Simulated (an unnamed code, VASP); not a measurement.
**One calculation of BP, two programs**

```
B P
1.0
     0.04060    2.26832    2.26832
     2.26832    0.04060    2.26832
     2.30892    2.30892    0.00000
B P
1 1
Direct
  0.00138 0.00138 0.99862
  0.24862 0.24862 0.25138
```

Change from the starting cell: shear_xy strain +3.6%.

Alike in both runs: task single point; functional r2SCAN; k mesh 10 × 10 × 10; no spin polarisation.

```csv
,VASP,unnamed code
version,VASP 6.6.1,unnamed code
potentials or method,"VASP PAW PBE potentials, release 64 (B, P)","plane waves, PAW"
plane-wave cutoff (eV),520,500
occupations,"gaussian, width 0.01 eV",fixed
valence electrons in the cell,8,8
```

|  | VASP | unnamed code | unnamed code less VASP |
| --- | --- | --- | --- |
| gap on the k mesh at the Fermi level (eV) | 1.13 | 1.10 | -0.027 |
| pressure (GPa) | -0.3 | 0.2 | +0.51 |
| largest component of the traceless stress (GPa) | 7.09 | 7.08 | -0.014 |

Caveats: the PAW data sets were made with another functional, which shifts forces and pressure a little (VASP). A k mesh can miss the band edges.
